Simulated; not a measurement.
Recipe of this trial structure of ZnS₇: random cell by space group and Wyckoff sites (P4mm, No. 99). The dimensions are guesses.

```cif
data_structure
_symmetry_space_group_name_H-M 'P4mm'
_symmetry_Int_Tables_number 99
_cell_length_a 5.6368
_cell_length_b 5.6368
_cell_length_c 6.4272
_cell_angle_alpha 90.000
_cell_angle_beta 90.000
_cell_angle_gamma 90.000
_cell_volume 204.21
loop_
_atom_site_label
_atom_site_type_symbol
_atom_site_symmetry_multiplicity
_atom_site_Wyckoff_symbol
_atom_site_fract_x
_atom_site_fract_y
_atom_site_fract_z
_atom_site_occupancy
Zn1 Zn 1 a 0.00000 0.00000 0.46853 1
S1 S 2 c 0.50000 0.00000 0.39458 1
S2 S 4 d 0.33132 0.33132 0.07468 1
S3 S 1 b 0.50000 0.50000 0.64811 1
```

All numbers below come from DFT PBE, scalar-relativistic, plane waves, PAW. Cutoff 420 eV, Gaussian smearing, Γ-centred meshes. Cell and atoms relax first on a coarse mesh, the cell is then made exact in the group found at 0.06 to 0.08 Å, and last on a converged mesh; the steps can't lower the symmetry of their start. No spin polarisation.

A guess keeps its type if space group and coordination stay and the shape of the cell changes little (axis ratios within about 15 %, angles within 6°); the volume may change.

Problem. Does it keep its structure type, or change into something else?

Solution. It doesn't keep its type. The symmetry stays P4mm (No. 99). The volume per atom shrinks by 3.8 %, from 25.5 to 24.6 Å³. The shortest distance goes from 1.90 Å (S–S) to 2.15 Å (S–S). The ratio c/a of the conventional cell changes by a factor of 1.57. Counting neighbours within 15 % of an atom's shortest distance, the start has S 2/8, Zn 4 and the end S 2/4, Zn 4. In detail, at the end Zn is surrounded by 4 S at 2.42 Å; around S on a site of symmetry 2mm lie 2 Zn at 2.42 Å and 2 S at 2.46 Å; S on a site of symmetry m has 2 S at 2.15 Å; 1 more site not described.

```cif
data_structure
_symmetry_space_group_name_H-M 'P 1'
_symmetry_Int_Tables_number 1
_cell_length_a 4.7877
_cell_length_b 4.7877
_cell_length_c 8.5708
_cell_angle_alpha 90.000
_cell_angle_beta 90.000
_cell_angle_gamma 90.000
_cell_volume 196.46
loop_
_atom_site_label
_atom_site_type_symbol
_atom_site_fract_x
_atom_site_fract_y
_atom_site_fract_z
_atom_site_occupancy
Zn1 Zn 0.00000 0.00000 0.46115 1
S1 S 0.50000 0.00000 0.50562 1
S2 S 0.00000 0.50000 0.50562 1
S3 S 0.27568 0.27568 0.04051 1
S4 S 0.72432 0.72432 0.04051 1
S5 S 0.72432 0.27568 0.04051 1
S6 S 0.27568 0.72432 0.04051 1
S7 S 0.50000 0.50000 0.57012 1
```

The last run used a 6×6×4 mesh (in the run's order of axes) for its 8-atom cell and Gaussian smearing of 0.10 eV. No dispersion correction is applied, so the spacing and binding between layers, chains or molecules are poorly described. Symmetry constrained the relaxation, so the result can be a saddle point. Another cell of the same search, in P2, lies 282 meV/atom lower, so this cell isn't the stable form at this level.

In counts of neighbours, a slash parts the counts of unlike sites.

Time and hardware: 4 of the runs behind this (PBE cell relaxation; inputs of 8 atoms) needed 63 s to 3.3 min of wall time each, on one thread of Arm Neoverse V2. Launch command: `dft run input.yaml --threads 1 --pin off --max-ram 2560MiB --backend cpu --events-out ev --progress --plain --runs-dir out`. The hosts were shared, so the times are rough. The program was a development build.
